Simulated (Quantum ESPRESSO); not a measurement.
# C(111), Cl on both faces, 5 bilayers against a metal electrode, stepped through the charge of the slab, part 2 of 4

Wanted: a table for C(111), Cl on both faces, 5 bilayers against a metal electrode against the charge of the slab, and what can be fitted to it.

Quantum ESPRESSO 7.5; plane-wave DFT, PBE, GBRV ultrasoft pseudopotentials.

So far. Step 2 (Relaxing cell and ions of the reference):  The last row is no step: it is a fresh SCF in the final cell with a new plane-wave basis, -0 meV from the row before.

## (3) Relaxation with pw.x of the reference

What the set-up leaves free in this member is relaxed.

System of this step: C(111), Cl on both faces, 5 bilayers. The cell holds 12 atoms: 2 Cl and 10 C. Cell: a = 2.525 Å, b = 2.525 Å, c = 27.331 Å, α = 90.0°, β = 90.0°, γ = 120.0°. It derives from C. Vacuum lies along c.

ref.relax.in

```
&control
  prefix = 'ref.relax'
  outdir = './out'
  pseudo_dir = './pseudo'
  nstep = 40
  forc_conv_thr = 0.001
  calculation = 'relax'
/
&system
  ibrav = 0
  nat = 12
  ntyp = 2
  ecutwfc = 40
  ecutrho = 200
  occupations = 'smearing'
  smearing = 'fd'
  degauss = 0.004
/
&electrons
  conv_thr = 1e-08
  mixing_beta = 0.4
  electron_maxstep = 120
  mixing_mode = 'local-TF'
/
&ions
/
ATOMIC_SPECIES
  Cl  35.4500  cl_pbe_v1.4.uspp.F.UPF
  C   12.0110  c_pbe_v1.2.uspp.F.UPF
CELL_PARAMETERS angstrom
  2.52546400400000 0.00000000000000 0.00000000000000
  -1.26273200200000 2.18711598395179 0.00000000000000
  0.00000000000000 0.00000000000000 27.33148362559374
ATOMIC_POSITIONS crystal
  Cl  0.000000000000 0.000000000000 0.274525695959
  C   0.000000000000 0.000000000000 0.339679794467
  C   0.333333333300 0.666666666700 0.358540995118
  C   0.333333333300 0.666666666700 0.415124597071
  C   0.666666666700 0.333333333300 0.433985797722
  C   0.666666666700 0.333333333300 0.490569399675
  C   0.000000000000 0.000000000000 0.509430600325
  C   0.000000000000 0.000000000000 0.566014202278
  C   0.333333333300 0.666666666700 0.584875402929
  C   0.333333333300 0.666666666700 0.641459004882
  C   0.666666666700 0.333333333300 0.660320205533
  Cl  0.666666666700 0.333333333300 0.725474304041
K_POINTS automatic
  12 12 1 0 0 0
```

On the command line:

```
> OMP_NUM_THREADS=1 mpirun -n 4 pw.x -nk 4 -in ref.relax.in > ref.relax.out
```

The log of the run:

```text
[banner, memory and clock lines left out]
Program PWSCF v.7.5 starts

          URL

     Message from routine setup:
     using ibrav=0 with symmetry is DISCOURAGED, use correct ibrav instead

     G-vector sticks info

     bravais-lattice index     =            0
     lattice parameter (alat)  =       4.7724  a.u.
     unit-cell volume          =    1018.7622 (a.u.)^3
     number of atoms/cell      =           12
     number of atomic types    =            2
     number of electrons       =        54.00
     number of Kohn-Sham states=           32
     kinetic-energy cutoff     =      40.0000  Ry
     charge density cutoff     =     200.0000  Ry
     scf convergence threshold =      1.0E-08
     mixing beta               =       0.4000
     number of iterations used =            8  local-TF  mixing
     energy convergence thresh.=      1.0E-04
     force convergence thresh. =      1.0E-03
     Exchange-correlation= SLA  PW   PBE  PBE
                           (   1   4   3   4   0   0   0)
     nstep                     =           40

     celldm(1)=   4.772435  celldm(2)=   0.000000  celldm(3)=   0.000000
     celldm(4)=   0.000000  celldm(5)=   0.000000  celldm(6)=   0.000000

     crystal axes: (cart. coord. in units of alat)
               a(1) = (   1.000000   0.000000   0.000000 )
               a(2) = (  -0.500000   0.866025   0.000000 )
               a(3) = (   0.000000   0.000000  10.822361 )

     reciprocal axes: (cart. coord. in units 2 pi/alat)
               b(1) = (  1.000000  0.577350 -0.000000 )
               b(2) = (  0.000000  1.154701  0.000000 )
               b(3) = (  0.000000 -0.000000  0.092401 )

     PseudoPot. # 1 for Cl read from file:
     ./pseudo/cl_pbe_v1.4.uspp.F.UPF
     Pseudo is Ultrasoft + core correction, Zval =  7.0
     Generated by new atomic code, or converted to UPF format
     Using radial grid of  909 points,  6 beta functions with:
                l(1) =   0
                l(2) =   0
                l(3) =   1
                l(4) =   1
                l(5) =   2
                l(6) =   2
     Q(r) pseudized with  8 coefficients,  rinner =    1.300   1.300   1.300
                                                       1.300   1.300

     PseudoPot. # 2 for C  read from file:
     ./pseudo/c_pbe_v1.2.uspp.F.UPF
     Pseudo is Ultrasoft + core correction, Zval =  4.0
     Generated by new atomic code, or converted to UPF format
     Using radial grid of  721 points,  4 beta functions with:
                l(1) =   0
                l(2) =   0
                l(3) =   1
                l(4) =   1
     Q(r) pseudized with  8 coefficients,  rinner =    1.100   1.100   1.100

     atomic species   valence    mass     pseudopotential
     Cl                7.00    35.45000     Cl( 1.00)
     C                 4.00    12.01100     C ( 1.00)

     12 Sym. Ops., with inversion, found ( 6 have fractional translation)

   Cartesian axes

     site n.     atom                  positions (alat units)
         1        Cl     tau(   1) = (   0.0000000   0.0000000   2.9710162  )
         2        C      tau(   2) = (   0.0000000   0.0000000   3.6761374  )
         3        C      tau(   3) = (  -0.0000000   0.5773503   3.8802602  )
         4        C      tau(   4) = (  -0.0000000   0.5773503   4.4926283  )
         5        C      tau(   5) = (   0.5000000   0.2886751   4.6967511  )
         6        C      tau(   6) = (   0.5000000   0.2886751   5.3091192  )
         7        C      tau(   7) = (   0.0000000   0.0000000   5.5132420  )
         8        C      tau(   8) = (   0.0000000   0.0000000   6.1256101  )
         9        C      tau(   9) = (  -0.0000000   0.5773503   6.3297329  )
        10        C      tau(  10) = (  -0.0000000   0.5773503   6.9421010  )
        11        C      tau(  11) = (   0.5000000   0.2886751   7.1462238  )
        12        Cl     tau(  12) = (   0.5000000   0.2886751   7.8513450  )

     number of k points=    19  Fermi-Dirac smearing, width (Ry)=  0.0040
                       cart. coord. in units 2pi/alat
        k(    1) = (   0.0000000   0.0000000   0.0000000), wk =   0.0138889
        k(    2) = (   0.0000000   0.0962250   0.0000000), wk =   0.0833333
        k(    3) = (   0.0000000   0.1924501   0.0000000), wk =   0.0833333
        k(    4) = (   0.0000000   0.2886751   0.0000000), wk =   0.0833333
        k(    5) = (   0.0000000   0.3849002   0.0000000), wk =   0.0833333
        k(    6) = (   0.0000000   0.4811252   0.0000000), wk =   0.0833333
        k(    7) = (   0.0000000  -0.5773503   0.0000000), wk =   0.0416667
        k(    8) = (   0.0833333   0.1443376   0.0000000), wk =   0.0833333
        k(    9) = (   0.0833333   0.2405626   0.0000000), wk =   0.1666667
        k(   10) = (   0.0833333   0.3367877   0.0000000), wk =   0.1666667
        k(   11) = (   0.0833333   0.4330127   0.0000000), wk =   0.1666667
        k(   12) = (   0.0833333   0.5292377   0.0000000), wk =   0.1666667
        k(   13) = (   0.1666667   0.2886751   0.0000000), wk =   0.0833333
        k(   14) = (   0.1666667   0.3849002   0.0000000), wk =   0.1666667
        k(   15) = (   0.1666667   0.4811252   0.0000000), wk =   0.1666667
        k(   16) = (   0.1666667   0.5773503   0.0000000), wk =   0.0833333
        k(   17) = (   0.2500000   0.4330127   0.0000000), wk =   0.0833333
        k(   18) = (   0.2500000   0.5292377   0.0000000), wk =   0.1666667
        k(   19) = (   0.3333333   0.5773503   0.0000000), wk =   0.0277778

     Dense  grid:    48785 G-vectors     FFT dimensions: (  24,  24, 240)

     Smooth grid:    34995 G-vectors     FFT dimensions: (  24,  24, 216)

     Initial potential from superposition of free atoms

     starting charge      53.9996, renormalised to      54.0000

     negative rho (up, down):  2.983E-02 0.000E+00
     Starting wfcs are   48 randomized atomic wfcs

     per-process dynamical memory:    55.0 Mb

     Self-consistent Calculation

     iteration #  1     ecut=    40.00 Ry     beta= 0.40
     Davidson diagonalization with overlap
     ethr =  1.00E-02,  avg # of iterations =  2.6

     negative rho (up, down):  3.007E-02 0.000E+00

     total energy              =    -181.08546911 Ry
     estimated scf accuracy    <       0.77662060 Ry

     iteration #  2     ecut=    40.00 Ry     beta= 0.40
     Davidson diagonalization with overlap
     ethr =  1.44E-03,  avg # of iterations =  1.4

     negative rho (up, down):  3.056E-02 0.000E+00

     total energy              =    -180.94755543 Ry
     estimated scf accuracy    <       0.42172537 Ry

[...]
-7.7137  -7.1744  -6.2230  -5.0605  -4.0947  -2.8248  -2.3805  -1.9042
    -1.7093  -1.4507  -1.2330  -0.7347  -0.6309   0.1547   0.3456   1.0018
     1.1091   5.5787   5.5847   8.4064   8.8972   9.4599   9.6185  10.1463

          k = 0.0000-0.5774 0.0000 (  4384 PWs)   bands (ev):

   -11.7558 -11.7217 -11.5715 -11.2188 -10.5323  -9.5711  -8.9776  -8.4491
    -8.1196  -7.2715  -6.8696  -6.3249  -3.6383  -3.1723  -2.5629  -2.0605
    -1.7630  -1.6051  -1.5007  -1.0417  -0.8862   0.0065   0.1031   0.8561
     0.9347   5.4497   5.4556   8.8057   8.8744   9.2631   9.5953  10.0675

          k = 0.0833 0.1443 0.0000 (  4339 PWs)   bands (ev):

   -16.6751 -16.2339 -15.5335 -14.5865 -13.4024 -12.0289 -11.1029  -7.5441
    -5.5307  -3.4925  -1.5031  -0.5889  -0.4159  -0.0961   0.4093   0.4545
     0.7085   1.0630   1.4450   1.7076   2.1766   2.4353   2.9576   5.5565
     5.5710   7.1369   7.1522   7.8967   7.9851  10.0391  10.0736  10.3590

          k = 0.0833 0.2406 0.0000 (  4325 PWs)   bands (ev):

   -16.0017 -15.5671 -14.8766 -13.9406 -12.7683 -11.4094 -10.5029  -6.9934
    -5.0455  -3.1870  -2.5615  -2.2716  -1.7569  -1.4087  -0.9984  -0.5625
    -0.3418   0.0682   0.4308   0.8212   0.9429   1.7058   2.4823   3.7319
     3.7510   6.3232   6.3268   8.1492   8.2155   9.8332  10.6921  10.8879

          k = 0.0833 0.3368 0.0000 (  4340 PWs)   bands (ev):

   -15.0045 -14.5850 -13.9176 -13.0085 -11.8652 -10.5388  -9.6440  -6.4206
    -5.2109  -4.5072  -4.2896  -3.6064  -3.0910  -2.4486  -2.0094  -1.4726
    -1.0574  -0.9176  -0.7301   0.0610   0.3444   1.0030   1.4921   1.8782
     2.1379   5.5406   5.5468   8.4076   8.5413   9.6460  10.5438  11.1831

          k = 0.0833 0.4330 0.0000 (  4367 PWs)   bands (ev):

   -13.7096 -13.3284 -12.7209 -11.8841 -10.8227  -9.5869  -8.6573  -7.3589
    -7.0350  -6.3047  -5.3059  -4.3993  -4.1667  -2.9498  -2.2680  -2.0825
    -1.7833  -1.5342  -1.1482  -0.7501  -0.4298   0.1058   0.4761   0.7612
     1.3819   4.9686   4.9733   8.6252   8.9476   9.7692  10.3739  10.9572

          k = 0.0833 0.5292 0.0000 (  4376 PWs)   bands (ev):

   -12.2126 -11.9772 -11.5828 -11.0302 -10.3334  -9.4130  -8.7028  -8.2376
    -7.9857  -7.1309  -6.8566  -5.7959  -3.6955  -2.9531  -2.6552  -2.6104
    -2.1098  -1.6217  -1.5139  -1.2699  -1.0456  -0.3268  -0.0361   0.5248
     0.8875   4.6714   4.6750   8.8888   9.2935   9.9872  10.0835  10.7579

          k = 0.1667 0.2887 0.0000 (  4327 PWs)   bands (ev):

   -15.1694 -14.7465 -14.0738 -13.1584 -12.0082 -10.6744  -9.7798  -6.4431
    -4.7568  -3.8104  -3.6083  -3.4215  -3.0267  -2.3794  -2.2280  -1.6041
    -0.9906  -0.9740  -0.7473  -0.1889  -0.0386   0.6972   1.9652   2.4140
     2.4444   4.9564   4.9775   8.5476   8.6166  10.5287  10.7698  11.5246

          k = 0.1667 0.3849 0.0000 (  4358 PWs)   bands (ev):

   -14.0271 -13.6311 -12.9998 -12.1333 -11.0362  -9.7606  -8.8454  -6.5256
    -5.9948  -5.3369  -4.6050  -4.3806  -3.7949  -3.3190  -2.7189  -2.4424
    -2.1405  -1.7269  -1.4523  -1.0083  -0.5498  -0.0798   0.7440   1.1778
     1.5263   3.8288   3.8536   8.9285   9.0327  10.4131  11.2140  11.7501

          k = 0.1667 0.4811 0.0000 (  4362 PWs)   bands (ev):

   -12.6236 -12.3045 -11.7883 -11.0598 -10.1368  -9.0978  -8.0624  -7.8223
    -7.4088  -6.9293  -6.0446  -5.1395  -3.9275  -3.6995  -3.2983  -3.0391
    -2.4539  -2.2524  -1.5571  -1.3895  -1.0523  -0.7443  -0.2108   0.3848
     0.7892   3.1742   3.2023   9.1570   9.4454  10.4273  11.2098  11.8654

          k = 0.1667 0.5774 0.0000 (  4372 PWs)   bands (ev):

   -11.3573 -11.3326 -11.1309 -10.8262 -10.1881  -9.3127  -8.5275  -8.0496
    -7.7011  -7.0084  -6.6408  -6.1701  -3.9738  -3.9460  -3.4869  -2.8615
    -2.6988  -2.4138  -1.7384  -1.3124  -1.2675  -1.0516  -0.4508   0.2445
     0.3181   2.9639   2.9926   9.2121   9.6831  10.4385  11.2051  11.7925

          k = 0.2500 0.4330 0.0000 (  4361 PWs)   bands (ev):

   -12.7687 -12.4296 -11.8827 -11.1130 -10.1278  -8.9968  -7.9244  -7.2055
    -6.8538  -6.4628  -5.8783  -5.1554  -4.2218  -4.0974  -3.5154  -3.2772
    -2.8292  -2.6079  -2.0025  -1.1437  -1.0099  -0.7778   0.1039   0.5376
     0.7573   2.2875   2.3261   9.3497   9.4500  10.5921  11.1991  11.7728

          k = 0.2500 0.5292 0.0000 (  4374 PWs)   bands (ev):

   -11.3547 -11.2039 -10.8581 -10.3312  -9.7339  -9.1106  -7.8717  -7.5087
    -7.3249  -7.0624  -6.7178  -6.1511  -4.8476  -4.7167  -4.1385  -3.9783
    -2.9489  -2.6305  -2.0153  -1.4656  -0.8010  -0.6967  -0.5207  -0.0802
     0.0873   1.4547   1.4877   9.4978   9.7972  10.5261  11.1794  11.9267

          k = 0.3333 0.5774 0.0000 (  4359 PWs)   bands (ev):

   -10.6446 -10.6446  -9.8799  -9.8799  -9.8648  -9.7958  -7.4561  -7.4561
    -7.3184  -6.9772  -6.9772  -6.8829  -5.1132  -5.1132  -4.5790  -4.1796
    -4.1796  -2.1572  -1.5475  -1.3982  -1.3982  -0.3027  -0.3027  -0.0581
    -0.0581   0.3346   0.4587   9.7394   9.7394  11.0454  11.0510  11.0510

     the Fermi energy is     7.7290 ev

!    total energy              =    -180.98778902 Ry
     estimated scf accuracy    <          5.2E-11 Ry
     smearing contrib. (-TS)   =      -0.00088259 Ry
     internal energy E=F+TS    =    -180.98690643 Ry

     The total energy is F=E-TS. E is the sum of the following terms:
     one-electron contribution =   -3751.84067458 Ry
     hartree contribution      =    1899.23630921 Ry
     xc contribution           =     -56.06023206 Ry
     ewald contribution        =    1727.67769100 Ry

     convergence has been achieved in  10 iterations

     negative rho (up, down):  2.941E-02 0.000E+00

     Forces acting on atoms (cartesian axes, Ry/au):

     atom    1 type  1   force =    -0.00000000   -0.00000000    0.00033508
     atom    2 type  2   force =    -0.00000000   -0.00000000    0.00079580
     atom    3 type  2   force =    -0.00000000   -0.00000000    0.00011460
     atom    4 type  2   force =     0.00000000    0.00000000    0.00034685
     atom    5 type  2   force =     0.00000000    0.00000000   -0.00020597
     atom    6 type  2   force =     0.00000000    0.00000000   -0.00023541
     atom    7 type  2   force =     0.00000000   -0.00000000    0.00023541
     atom    8 type  2   force =    -0.00000000    0.00000000    0.00020597
     atom    9 type  2   force =     0.00000000    0.00000000   -0.00034685
     atom   10 type  2   force =    -0.00000000   -0.00000000   -0.00011460
     atom   11 type  2   force =     0.00000000    0.00000000   -0.00079580
     atom   12 type  1   force =     0.00000000    0.00000000   -0.00033508

     Total force =     0.001398     Total SCF correction =     0.000027
     Energy error            =      4.9E-06 Ry
     Gradient error          =      8.0E-04 Ry/Bohr

     bfgs converged in   5 scf cycles and   4 bfgs steps
     (criteria: energy <  1.0E-04 Ry, force <  1.0E-03 Ry/Bohr)

     End of BFGS Geometry Optimization

     Final energy             =    -180.9877890238 Ry

     File ./out/ref.relax.bfgs deleted, as requested
Begin final coordinates

ATOMIC_POSITIONS (crystal)
Cl               0.0000000000        0.0000000000        0.2750397331
C               -0.0000000000        0.0000000000        0.3397721608
C                0.3333333333        0.6666666667        0.3580807513
C                0.3333333333        0.6666666667        0.4150283296
C                0.6666666667        0.3333333333        0.4338613557
C                0.6666666667        0.3333333333        0.4905765967
C               -0.0000000000        0.0000000000        0.5094234033
C                0.0000000000       -0.0000000000        0.5661386443
C                0.3333333333        0.6666666667        0.5849716704
C                0.3333333333        0.6666666667        0.6419192487
C                0.6666666667        0.3333333333        0.6602278392
Cl               0.6666666667        0.3333333333        0.7249602669
End final coordinates

     XML data file, charge density, pseudopotentials, collected wavefunctions

                                        0.00s GPU  (    1699 calls)
```

The job ended after 2.8 min (4 MPI ranks of Arm Neoverse V1, shared host; peak memory 0.48 GiB).

Relaxation path:

| step | energy less that of the first step (eV) | largest force (eV/Å) |
| --- | --- | --- |
| 1 | 0.0000 | 0.6853 |
| 2 | -0.0115 | 0.1273 |
| 3 | -0.0128 | 0.0884 |
| 4 | -0.0136 | 0.0393 |
| 5 | -0.0136 | 0.0205 |

The atoms that moved most (Å):

| atom | dx | dy | dz | length |
| --- | --- | --- | --- | --- |
| Cl1 | 0.000 | 0.000 | 0.014 | 0.014 |
| Cl12 | 0.000 | 0.000 | -0.014 | 0.014 |
| C10 | 0.000 | 0.000 | 0.013 | 0.013 |
| C3 | 0.000 | 0.000 | -0.013 | 0.013 |

The relaxation lowers the energy by 1 meV an atom.

Read from the output:

- free energy: -2462.4643 eV
- energy at zero smearing: -2462.4583 eV
- Fermi energy: 7.729 eV

(Part 2 of 4 ends here.)

[Logs are printed without paths, hosts, clocks, repeated set-up lines and the standing remarks that a program may print on its own settings, such as how far it seeks lower states.]

[Hosts, paths, dates, database ids (printed as entryN), source tags and the programs' standing remarks are cut or masked in the printed files.]

[Maps of the electrostatic potential energy from the unnamed code leave out the sawtooth potential of an applied field or a dipole correction, so their vacuum need not be flat; planar profiles and work functions include it.]
